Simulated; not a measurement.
Hf2MgCu4Te5: reading a single point

```
CELL_PARAMETERS angstrom
-0.00174 3.86680 0.00180
9.62322 -1.93773 -0.00408
0.85964 -0.00357 -6.82449
ATOMIC_POSITIONS crystal
Cu 0.94262 0.88860 0.15644
Cu 0.06905 0.10258 0.82811
Te 0.43113 0.83714 0.38049
Te 0.62825 0.14953 0.64874
Te 0.25546 0.52055 0.79478
Te 0.78329 0.51857 0.19710
Cu 0.29312 0.57191 0.43131
Cu 0.72502 0.43349 0.56635
Te 0.95252 0.83287 0.81575
Mg 0.09275 0.15730 0.19712
Hf 0.37062 0.72016 0.04250
Hf 0.63039 0.29909 0.93508
```

Single point with PBE, collinear spin. Cutoff 420 eV, PAW datasets, 5×2×3 (shifted by 0, 0.5, 0.5 steps) k mesh, fermi-dirac filling (width 0.1 eV).

The state carries no moments; the state need not be the lowest.

(1) Metal or insulator?

(2) Is it stable against the elements?

(3) Give the Bader charges.

(4) Which atom feels the largest force, and which way?

(5) Describe some of the short contacts.

(6) What does the stress say?

Origin: a cell with a point defect, so it need not be a known compound. Caveats: the k mesh is coarse if the cell is a metal; atoms or cell far from equilibrium.

Answers

(1) It is a metal, with about 5.9 states/eV a cell as the mean within 0.25 eV of the Fermi level, mostly Hf d (54 %) and Te p (16 %).

(2) 0.03 eV an atom against the elements' usual phases (free molecules for gases, crystals otherwise, with no correction for O₂ or N₂), too near zero to call. Relaxing would lower it.

(3) Bader charges in e: Hf +0.76 to +1.46, Mg +1.07, Cu -0.45 to +0.04, Te -0.64 to -0.39. In the mean Hf gives up most and Te takes most.

(4) The largest is on Te4: 5.61 eV/Å, components (0.02, -2.42, 5.06). It makes 149° with the line to a nearest neighbour, Cu2 at 2.19 Å, pointing away from it.

(5) Cu–Te at 2.19 Å: least valence density 0.76 e/Å³ and ELF 0.40 there. Cu–Cu at 2.46 Å: least valence density 0.32 e/Å³ and ELF 0.22 there. Te–Hf at 2.56 Å: least valence density 0.56 e/Å³ and ELF 0.39 there. Both are smooth PAW fields, read partly inside the augmentation spheres.

(6) The pressure is 16.5 GPa (compression positive), so with the atoms held at these fractions the cell would first expand; the forces are large, so a full relaxation may end otherwise. The principal stresses 12.7, 16.2, 20.7 GPa differ, so its shape would change too.

The run behind this (12 atoms in its input) took 2.7 min of wall time on 2 threads (processor not recorded). The program was a development build.
